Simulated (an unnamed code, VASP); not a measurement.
**Cross-check of GaN between VASP and the unnamed code**

Aim: how closely do two programs agree when they are given the same cell, functional and k mesh? The cell is taken from a series of runs on this material, whose earlier steps may have relaxed, scaled, displaced or heated it; both programs get it as it stands.

Calculated with the unnamed code; plane waves, with VASP 6.6.1 beside it; HSE06.

### 1. The starting structure

The cell holds 2 atoms: 1 Ga and 1 N. Its edges and angles: a = 3.154 Å, b = 3.154 Å, c = 23.200 Å, α = 90.0°, β = 90.0°, γ = 120.0°. Vacuum lies along c.

### 2. The unnamed code: single point, HSE06

The unnamed code runs on its PAW soft_1 files.

With cell and atoms fixed, the geometry can't cause a difference; cores, projectors, grids and the points listed under the comparison can.

input.yaml

```yaml
crystal:
  lattice:
    - [3.1540918208, 0.0, 0.0]
    - [-1.5770459104, 2.7315236427, 0.0]
    - [0.0, 0.0, 23.2]
  atoms:
    - { symbol: Ga, position: [0.3333333333, 0.6666666667, 0.5] }
    - { symbol: "N", position: [0.6666666667, 0.3333333333, 0.5] }
  periodic: [true, true, false]
kpoints:
  mp_grid: { grid: [6, 6, 1] }
  band_path:
    path: [[0.0, 0.0, 0.0], [0.5, 0.0, 0.0], [0.3333333333, 0.3333333333, 0.0]]
    npoints: 1
hamiltonian:
  xc: hse06
  pseudopotentials: { kind: paw, paw: { folder: soft_1 } }
scf:
  occupations: { method: fixed }
  n_extra_bands: 4
output:
  eigenvalues: true
```

Started as:

```bash
> dft run input.yaml --threads 4 --pin off --max-ram 17510MiB --backend cpu --events-out ev --progress --plain --runs-dir out
```

Numbers of over 12 decimals in the logs are rounded to 6 here.

What it wrote:

```text
scf.n_extra_bands = 4 over 9 filled bands (N_el = 18.0): the run solves 13 bands
Engine: dft, x86_64-unknown-linux-gnu
Pseudopotentials: kind: paw
Pseudopotential: Ga, paw, valence charge 13, recommended cutoff 420 eV (normal), soft_1/Ga.paw
Pseudopotential: N, paw, valence charge 5, recommended cutoff 420 eV (normal), soft_1/N.paw
Functional definition: HSE06
  parameter a = 0.25
  parameter omega = 0.11/bohr
  exchange = pbe_x - a*pbe_x_sr(omega) + a*exact_x_sr(omega)
  correlation = pbe_c
davidson cushion auto → on  (no smearing: the cushion is to keep the highest requested band from converging to the state above it; pin scf.eigensolver.cushion to override)
Crystal: 2 atoms, lattice volume = 199.879 Å³
Basis set: ecut = 420 eV, 3845 PW (Γ)
Bands: 13, of which v1, the nominal top of the filled ones, is band 9 counted from 1 (8 counted from 0)
Symmetry: 12 space group operations
Space group: P-6m2 (ITA 187), of the structure as read, at distance tolerance 5.8e-5 Å
k-points: 7 of 36 (time reversal used)
Non-local potential: Ga, projectors of the file, l = 0: 2, l = 1: 2, l = 2: 3, l = 3: 1
Non-local potential: N, projectors of the file, l = 0: 2, l = 1: 2, l = 2: 1
PAW form: soft (Blöchl's): semilocal exchange-correlation on the pseudo side does not see the compensation charge
PAW frozen core: Ga, regenerated for the run's functional, and the local potential with it (the file was generated under x = pbe(κ = 0.804, μ = 0.219515), c = pbe(β = 0.066725))
PAW frozen core: N, regenerated for the run's functional, and the local potential with it (the file was generated under x = pbe(κ = 0.804, μ = 0.219515), c = pbe(β = 0.066725))
PAW one-centre angular grid: Ga, 590 points (default); XC on 64 Gauss nodes
PAW one-centre angular grid: N, 110 points (default); XC on 64 Gauss nodes
Initial density: superposition of atomic densities (neutral atoms: chi_scale 0, normalization atom)
Initial wavefunctions: pseudopotential atomic-orbital guess
Functional: x = pbe(κ = 0.804, μ = 0.219515), c = pbe(β = 0.066725), warm-up for x = pbe(κ = 0.804, μ = 0.219515) + 0.25 (exact − pbe) at short range (hse, ω = 0.207870 Å⁻¹), c = pbe(β = 0.066725); HSE06 as pw.x's `hse` composes it (authors' and Libxc's form: `xc: wpbeh`)
iter 1 solved again at ethr=5.78e-2 eV; its pass at ethr=1.00e-1 eV (dr2=1.04e1 eV) is discarded
SCF iter   1: F=—  HF=-4170.109249 eV  |F-HF|=—  |Δ(HF+E_count)|=         —  Δρ=6.40e-2  dr2=1.04e1  ethr=5.78e-2  ⟨swp⟩=3.0  Hψ=540  notcnv=0
preconditioner: auto → none  [insulator: Δε(μ)=4.716 eV  Ē_g=17.323 eV  n_scr=12 (ndim 8)  ℏωp=11.1 eV  f_vac=0.784]
SCF iter   2: F=—  HF=-4168.096887 eV  |F-HF|=—  |Δ(HF+E_count)|=    2.01e0  Δρ=4.62e-2  dr2=3.58e0  ethr=5.78e-2  ⟨swp⟩=5.1  Hψ=279  notcnv=0  defer=2
iter 3 solved again at ethr=6.41e-4 eV; its pass at ethr=1.99e-2 eV (dr2=1.15e-1 eV) is discarded
SCF iter   3: F=—  HF=-4167.182498 eV  |F-HF|=—  |Δ(HF+E_count)|=   9.14e-1  Δρ=1.00e-2  dr2=1.13e-1  ethr=6.41e-4  ⟨swp⟩=4.0  Hψ=487  notcnv=0  defer=6
SCF iter   4: F=—  HF=-4167.185359 eV  |F-HF|=—  |Δ(HF+E_count)|=   2.86e-3  Δρ=3.48e-3  dr2=2.12e-2  ethr=6.29e-4  ⟨swp⟩=4.7  Hψ=265  notcnv=0  defer=6
SCF iter   5: F=—  HF=-4167.175815 eV  |F-HF|=—  |Δ(HF+E_count)|=   9.54e-3  Δρ=1.30e-3  dr2=4.04e-3  ethr=1.18e-4  ⟨swp⟩=3.7  Hψ=282  notcnv=0  defer=2
SCF iter   6: F=—  HF=-4167.174685 eV  |F-HF|=—  |Δ(HF+E_count)|=   1.13e-3  Δρ=6.42e-4  dr2=8.58e-4  ethr=2.25e-5  ⟨swp⟩=3.1  Hψ=230  notcnv=0
SCF iter   7: F=-4167.174409 eV  HF=-4167.174411 eV  |F-HF|=1.66e-6  |Δ(HF+E_count)|=   2.74e-4  Δρ=4.84e-5  dr2=3.88e-6  ethr=4.77e-6  ⟨swp⟩=3.9  Hψ=250  notcnv=0
SCF 1 stopped early in 7 iterations: F = -4167.174409 eV  dr2 = 3.88e-6
  greatest PAW one-centre occupation: 0.996 electrons in one spin orbital (limit 2), on the Ga atom at site 0 (counted from 0), in its partial waves of l = 2
Initial density: handed on by an earlier stage of this run
Initial wavefunctions: those handed on with the density
Functional: x = pbe(κ = 0.804, μ = 0.219515) + 0.25 (exact − pbe) at short range (hse, ω = 0.207870 Å⁻¹), c = pbe(β = 0.066725); HSE06 as pw.x's `hse` composes it (authors' and Libxc's form: `xc: wpbeh`)
Exchange kernel: α = 0.2500, screened, ω = 0.2079 Å⁻¹, Wigner–Seitz truncation, v(0) = 1044.1787 eV·Å³, q-mesh 6×6×1, nearest image of the exchange supercell L = 18.92 Å, pair-density grid 15×15×108, without the augmentation charges, whose exchange is taken in its separable form by FFT convolution over the k-point mesh (sized by the pseudopotential files, 20×20×160 at the most), smooth part of the exact exchange by density-matrix convolution
Frozen-core exchange: fock
SCF iter   1: F=—  HF=-4167.602049 eV  |F-HF|=—  |Δ(HF+E_count)|=         —  Δρ=6.58e-3  dr2=4.20e-2  ethr=2.15e-7  ⟨swp⟩=15.4  Hψ=790  notcnv=0
preconditioner: auto → none  [insulator: Δε(μ)=3.723 eV  Ē_g=18.979 eV  n_scr=12 (ndim 8)  ℏωp=11.1 eV  f_vac=0.815]
SCF iter   2: F=—  HF=-4167.588285 eV  |F-HF|=—  |Δ(HF+E_count)|=   1.38e-2  Δρ=2.74e-3  dr2=1.81e-2  ethr=2.15e-7  ⟨swp⟩=7.3  Hψ=548  notcnv=0  defer=12
SCF iter   3: F=—  HF=-4167.584143 eV  |F-HF|=—  |Δ(HF+E_count)|=   4.14e-3  Δρ=8.64e-4  dr2=2.09e-3  ethr=2.15e-7  ⟨swp⟩=6.3  Hψ=448  notcnv=0  defer=19
SCF iter   4: F=—  HF=-4167.592513 eV  |F-HF|=—  |Δ(HF+E_count)|=   8.37e-3  Δρ=6.77e-4  dr2=4.91e-4  ethr=2.15e-7  ⟨swp⟩=7.3  Hψ=497  notcnv=0  defer=7
SCF iter   5: F=—  HF=-4167.592321 eV  |F-HF|=—  |Δ(HF+E_count)|=   1.92e-4  Δρ=6.75e-5  dr2=3.17e-5  ethr=2.15e-7  ⟨swp⟩=4.4  Hψ=371  notcnv=0
SCF iter   6: F=—  HF=-4167.592492 eV  |F-HF|=—  |Δ(HF+E_count)|=   1.70e-4  Δρ=1.14e-4  dr2=2.45e-5  ethr=2.22e-8  ⟨swp⟩=6.0  Hψ=407  notcnv=0
SCF iter   7: F=-4167.592484 eV  HF=-4167.592484 eV  |F-HF|=6.06e-8  |Δ(HF+E_count)|=   7.51e-6  Δρ=5.95e-6  dr2=1.20e-6  ethr=2.22e-8  ⟨swp⟩=4.3  Hψ=320  notcnv=0
SCF 2 stopped early in 7 iterations: F = -4167.592484 eV  dr2 = 1.20e-6
hybrid outer 1: dexx = +9.222e-3 eV, tail = 3.77e-5 eV
Exchange kernel: α = 0.2500, screened, ω = 0.2079 Å⁻¹, Wigner–Seitz truncation, v(0) = 1044.1787 eV·Å³, q-mesh 6×6×1, nearest image of the exchange supercell L = 18.92 Å, pair-density grid 15×15×108, without the augmentation charges, whose exchange is taken in its separable form by FFT convolution over the k-point mesh (sized by the pseudopotential files, 20×20×160 at the most), smooth part of the exact exchange by density-matrix convolution
Frozen-core exchange: fock
SCF iter   1: F=—  HF=-4167.592222 eV  |F-HF|=—  |Δ(HF+E_count)|=         —  Δρ=1.40e-5  dr2=2.48e-7  ethr=1.05e-6  ⟨swp⟩=2.9  Hψ=226  notcnv=0
preconditioner: auto → none  [insulator: Δε(μ)=3.694 eV  Ē_g=18.657 eV  n_scr=12 (ndim 8)  ℏωp=11.1 eV  f_vac=0.818]
SCF iter   2: F=—  HF=-4167.592223 eV  |F-HF|=—  |Δ(HF+E_count)|=   1.10e-6  Δρ=1.15e-5  dr2=1.80e-7  ethr=1.01e-9  ⟨swp⟩=6.9  Hψ=434  notcnv=0  defer=3
iter 3 solved again at ethr=4.22e-11 eV; its pass at ethr=9.51e-10 eV (dr2=7.60e-9 eV) is discarded
SCF iter   3: F=-4167.592223 eV  HF=-4167.592223 eV  |F-HF|=5.97e-9  |Δ(HF+E_count)|=   3.56e-8  Δρ=3.33e-6  dr2=1.29e-8  ethr=4.22e-11  ⟨swp⟩=3.3  Hψ=521  notcnv=0
SCF 3 converged in 3 iterations: F = -4167.592223 eV  dr2 = 1.29e-8
hybrid outer 2: dexx = +4.517e-7 eV, tail = 4.99e-8 eV, Δε = 4.75e-3 eV (about 2.11e-4 eV left of the loop's levels)
NSCF: frozen V_eff on 3 k-points
hybrid SCF converged: 2 outer / 10 inner (+7 warm-up), last move |dexx| = 4.52e-7 eV, tail = 4.99e-8 eV
Stability not checked: this state was not tested for a lower state beside it, because the functional holds exact exchange (a hybrid, or Hartree-Fock), whose exchange loop this test does not read (fock_operator; see scf.lower_state_search)
Free energy (F): -4167.592223 eV
Frozen-core exchange: fock
Harris-Foulkes:  -4167.592223 eV  (|F-HF|=5.97e-9)
Internal energy: -4167.592223 eV  (E = F + TS)
E sigma→0 (E₀):  -4167.592223 eV
Fermi energy:    -5.983578 eV
--- Per-component energies (eV) ---
  E_band       = -305.501462
  E_kinetic    = 239.584470
  E_local      = -19417.828297  (includes V_loc(G=0)·N_el)
  E_nonlocal   = -56.008212
  E_hartree    = 9769.845525
  E_xc         = -98.111920
  E_vxc        = -103.942513  (∫ρ·V_xc dr)
  E_exx        = -61.833314  (= α·E_x^exact, valence–valence)
  E_paw        = -2087.028091  (= ΣΔE_a)
  E_vpaw       = -383.331144  (= ΣTr[D̂ρ^β])
  E_aug_tail   = 0.000610  (compensation charges beyond the density's cutoff)
  E_ewald      = 7543.696901
  E_core_change = 0.090104  (= ΣΔE_core)
  E_smearing   = -0.000000  (= −TS)
  E_closure    = 0.000000  (closes the sum)
  Σ components = -4167.592223   (vs F -4167.592223, Δ=0.00e0)
--- Band table (eV; the first three rows and the last of 7) ---
  k-point 0: bands = [... 5 lower, -20.1403, -8.8927, -6.1176, -6.1176, -2.2897, -0.3195, 0.1120, 0.7414]
  k-point 1: bands = [... 5 lower, -19.9440, -8.4043, -8.0736, -6.6975, -1.1895, 0.1215, 0.7910, 1.2134]
  k-point 2: bands = [... 5 lower, -19.2920, -11.0290, -7.7049, -7.1924, 0.3814, 0.6599, 2.2933, 2.4732]
  k-point 6: bands = [... 5 lower, -18.2997, -11.8357, -10.6416, -5.9836, 0.6007, 3.4805, 4.1192, 4.9561]
  the weakly bound empty levels are not read free of the cell's end (exact_exchange)
```

Wall time 12 s (4 threads of Intel Xeon 6975P-C (Granite Rapids), shared host); peak memory 2 GiB.

### 3. VASP: single point, HSE06

The same cell, functional and mesh now go to VASP, with its own data sets.

Lines of VASP's logs that name or quote its potential files are left out.

The run reads the wave functions of an earlier VASP run, which isn't shown here.

INCAR

```
SYSTEM = GaN
PREC = Accurate
ENCUT = 520
EDIFF = 1E-06
NELM = 100
ISMEAR = 0
SIGMA = 0.01
LREAL = .FALSE.
ALGO = Normal
LHFCALC = .TRUE.
AEXX = 0.25
GGA = PE
HFSCREEN = 0.208
LASPH = .TRUE.
NBANDS = 15
PRECFOCK = Fast
LORBIT = 11
LWAVE = .FALSE.
LCHARG = .FALSE.
KPAR = 4
NCORE = 2
ISIF = 2
LDIPOL = .TRUE.
IDIPOL = 3
DIPOL = 0.5 0.5 0.5
LVHAR = .TRUE.
```

POSCAR

```
GaN
1.0
    3.1540918208      0.0000000000      0.0000000000
   -1.5770459104      2.7315236427      0.0000000000
    0.0000000000      0.0000000000     23.2000000000
Ga N
1 1
Direct
    0.3333333333      0.6666666667      0.5000000000
    0.6666666667      0.3333333333      0.5000000000
```

KPOINTS

```
Automatic mesh
0
Gamma
6 6 1
0 0 0
```

Potentials, in the order of the species: Ga_d and N (PBE family, release 64).

Started as:

```bash
> mpirun -np 8 vasp_std
```

What it wrote:

```text
[banner, memory and clock lines left out]
running    8 mpi-ranks, on    1 nodes
 distrk:  each k-point on    2 cores,    4 groups
 distr:  one band on    2 cores,    1 groups

 POSCAR found type information on POSCAR GaN
 POSCAR found :  2 types and       2 ions
 LDA part: xc-table for (Slater+PW92), standard interpolation
 found WAVECAR, reading the header
 POSCAR, INCAR and KPOINTS ok, starting setup
 FFT: planning ... GRIDC
 FFT: planning ... GRID_SOFT
 FFT: planning ... GRID
 reading WAVECAR
 the WAVECAR file was read successfully
 initial charge from wavefunction
 entering main loop
       N       E                     dE             d eps       ncg     rms          rms(c)
DAV:   1    -0.139613587913E+02   -0.13961E+02   -0.71179E-01   327   0.248E+01    0.620E-01
DAV:   2    -0.139574289608E+02    0.39298E-02   -0.73792E-02   307   0.558E+00    0.442E-01
DAV:   3    -0.139542943862E+02    0.31346E-02   -0.96050E-03   288   0.221E+00    0.255E-01
DAV:   4    -0.139539223072E+02    0.37208E-03   -0.24616E-03   335   0.639E-01    0.115E-01
DAV:   5    -0.139537725709E+02    0.14974E-03   -0.18246E-04   267   0.137E-01    0.648E-02
DAV:   6    -0.139537101732E+02    0.62398E-04   -0.39156E-05   280   0.574E-02    0.377E-02
DAV:   7    -0.139536858424E+02    0.24331E-04   -0.11141E-05   266   0.297E-02    0.230E-02
DAV:   8    -0.139536773983E+02    0.84441E-05   -0.43864E-06   259   0.176E-02    0.148E-02
DAV:   9    -0.139536758553E+02    0.15430E-05   -0.18513E-06   219   0.106E-02    0.978E-03
DAV:  10    -0.139536774773E+02   -0.16220E-05   -0.10203E-06   198   0.759E-03    0.680E-03
DAV:  11    -0.139536805963E+02   -0.31190E-05   -0.52417E-07   203   0.510E-03    0.486E-03
DAV:  12    -0.139536844269E+02   -0.38306E-05   -0.40298E-07   205   0.428E-03    0.371E-03
DAV:  13    -0.139536884247E+02   -0.39978E-05   -0.25795E-07   203   0.309E-03    0.296E-03
DAV:  14    -0.139536924867E+02   -0.40620E-05   -0.19655E-07   182   0.259E-03    0.247E-03
[...]
DAV:  33    -0.139537413033E+02   -0.13515E-05   -0.44275E-09   196   0.263E-04    0.714E-04
DAV:  34    -0.139537425902E+02   -0.12869E-05   -0.37733E-09   182   0.241E-04    0.689E-04
DAV:  35    -0.139537438127E+02   -0.12225E-05   -0.32391E-09   189   0.227E-04    0.665E-04
DAV:  36    -0.139537449810E+02   -0.11683E-05   -0.28148E-09   196   0.211E-04    0.643E-04
DAV:  37    -0.139537460960E+02   -0.11150E-05   -0.24596E-09   189   0.195E-04    0.622E-04
DAV:  38    -0.139537471663E+02   -0.10704E-05   -0.21162E-09   189   0.184E-04    0.602E-04
DAV:  39    -0.139537481931E+02   -0.10268E-05   -0.18672E-09   203   0.170E-04    0.583E-04
DAV:  40    -0.139537491830E+02   -0.98989E-06   -0.16134E-09   196   0.159E-04
   1 F= -.13953749E+02 E0= -.13953749E+02  d E =-.396565E-22
```

Parts of OUTCAR (step 3):

```text
ion  position               nearest neighbor table
   1  0.333  0.667  0.500-   2 1.82   2 1.82   2 1.82
   2  0.667  0.333  0.500-   1 1.82   1 1.82   1 1.82

  LATTYP: Found a hexagonal cell.
 ALAT       =     3.1540918208
 C/A-ratio  =     7.3555246068

 Subroutine GETGRP returns: Found 12 space group operations
 (whereof 12 operations were pure point group operations)

The static configuration has the point symmetry D_3h.

 Found      7 irreducible k-points:

   k-points           NKPTS =      7   k-points in BZ     NKDIM =     36   number of bands    NBANDS=     15

   dimension x,y,z NGX =    24 NGY =   24 NGZ =  180
   dimension x,y,z NGXF=    48 NGYF=   48 NGZF=  360

   ENCUT  =  520.0 eV  38.22 Ry    6.18 a.u.   5.86  5.86 43.14*2*pi/ulx,y,z

   NELECT =      18.0000    total number of electrons

 k-points in reciprocal lattice and weights: Automatic mesh
   0.00000000  0.00000000  0.00000000       0.028
   0.16666667  0.00000000  0.00000000       0.167
   0.33333333 -0.00000000  0.00000000       0.167
   0.50000000  0.00000000  0.00000000       0.083
   0.16666667  0.16666667  0.00000000       0.167
   0.33333333  0.16666667  0.00000000       0.333
   0.33333333  0.33333333  0.00000000       0.056

  exchange ACFDT corr.  =         0.00000000  see jH, gK, PRB 81, 115126

 dipolmoment           0.000000      0.000000     -0.000000 electrons x Angstroem

 average (electrostatic) potential at core
       1 -65.5632       2 -65.8447

 E-fermi :  -4.7944

 k-point     1 :       0.0000    0.0000    0.0000
  band No.  band energies     occupation
    ...
      5     -19.9192      2.00000
      6     -18.9745      2.00000
      7      -7.7758      2.00000
      8      -5.0084      2.00000
      9      -5.0084      2.00000
     10      -1.1602      0.00000
     11       0.7757      0.00000
     12       0.8672      0.00000
     13       1.4456      0.00000
     14       1.5743      0.00000
    ...

 k-point     2 :       0.1667    0.0000    0.0000
  band No.  band energies     occupation
    ...
      5     -19.9242      2.00000
      6     -18.7809      2.00000
      7      -7.2866      2.00000
      8      -6.9626      2.00000
      9      -5.5876      2.00000
     10      -0.0615      0.00000
     11       1.2289      0.00000
     12       1.4471      0.00000
     13       2.0569      0.00000
     14       2.1447      0.00000
    ...

 k-point     3 :       0.3333   -0.0000    0.0000
  band No.  band energies     occupation
    ...
      5     -19.9315      2.00000
      6     -18.1361      2.00000
      7      -9.9208      2.00000
      8      -6.5943      2.00000
      9      -6.0725      2.00000
     10       1.5070      0.00000
     11       1.7762      0.00000
     12       3.1047      0.00000
     13       3.4284      0.00000
     14       3.5849      0.00000
    ...

  Total        0.9625189      0.9625189     -0.0111607      0.0000000      0.0000000     -0.0000000
  in kB        7.7152954      7.7152954     -0.0894616      0.0000000      0.0000000     -0.0000000
  external PRESSURE =       5.1137098 kB  Pullay stress =       0.0000000 kB

  energy-cutoff  :      520.00
  volume of cell :      199.88
      direct lattice vectors                 reciprocal lattice vectors
     3.154091821  0.000000000  0.000000000     0.317048474  0.183048022  0.000000000
    -1.577045910  2.731523643  0.000000000     0.000000000  0.366096044  0.000000000
     0.000000000  0.000000000 23.200000000     0.000000000  0.000000000  0.043103448

 POSITION                                       TOTAL-FORCE (eV/Angst)
 -----------------------------------------------------------------------------------
     -0.00000      1.82102     11.60000         0.000000     -0.000000      0.000000
      1.57705      0.91051     11.60000        -0.000000      0.000000      0.000000
 -----------------------------------------------------------------------------------
    total drift:                                0.000006     -0.000005     -0.000001

  FREE ENERGIE OF THE ION-ELECTRON SYSTEM (eV)
  ---------------------------------------------------
  free  energy   TOTEN  =       -13.9537491830 eV

  energy  without entropy=      -13.9537491830  energy(sigma->0) =      -13.95374918

 vacuum level on the upper side and lower side of the slab         1.150         1.150

 total charge
# of ion       s       p       d       tot
------------------------------------------
    1        0.819   0.958  10.212  11.988
    2        1.218   2.569   0.000   3.787
--------------------------------------------------
tot          2.036   3.527  10.212  15.775

[... 3 further parts left out ...]
```

The k-mesh is coarse for exact exchange; levels may shift by about 0.1 eV on a finer one.

### 4. Differences

Known differences besides the potentials themselves: exact exchange at q = 0 is treated differently, which shows on coarse meshes; VASP keeps PBE cores, the unnamed code makes them for the functional; fixed occupations in the unnamed code, narrow Gaussian smearing in VASP; the unnamed code cuts the interaction across the vacuum, VASP repeats the sheet with a dipole correction (LDIPOL); the cutoff is 420 eV in the unnamed code and 520 eV in VASP; VASP takes a coarser grid for exact exchange (PRECFOCK = Fast). Total energies have different zeros and are not compared.

Both answers:

```
              quantity  unnamed  VASP  difference
gap on the k mesh (eV)   3.694  3.700      -0.006
```

A gap on the mesh is an upper bound, since the band edges may lie between its points. Where the cell holds vacuum, a pressure given here is an average over it and none of the material.

### 5. Outcome

| Quantity | Value |
| --- | --- |
| difference in gap on the k mesh (single point, HSE06) | -0.0064 eV |

In words: The difference in gap on the k mesh is -0.0064 eV (single point, HSE06), within the 0.08 eV picked in this series as the mark of a large difference. Such differences can come from data sets, numerical settings and the points named under the comparisons, not from the functional's error against experiment.

[Lines on the potential files, build, host, timing and source positions are cut from VASP's logs without a mark.]

[Logs are printed without paths, hosts, clocks, repeated set-up lines and the standing remarks that a program may print on its own settings, such as how far it seeks lower states.]

[Hosts, paths, dates, database ids (printed as entryN), source tags and the programs' standing remarks are cut or masked in the printed files.]

[VASP runs that did not converge can be left out without a line of their own.]
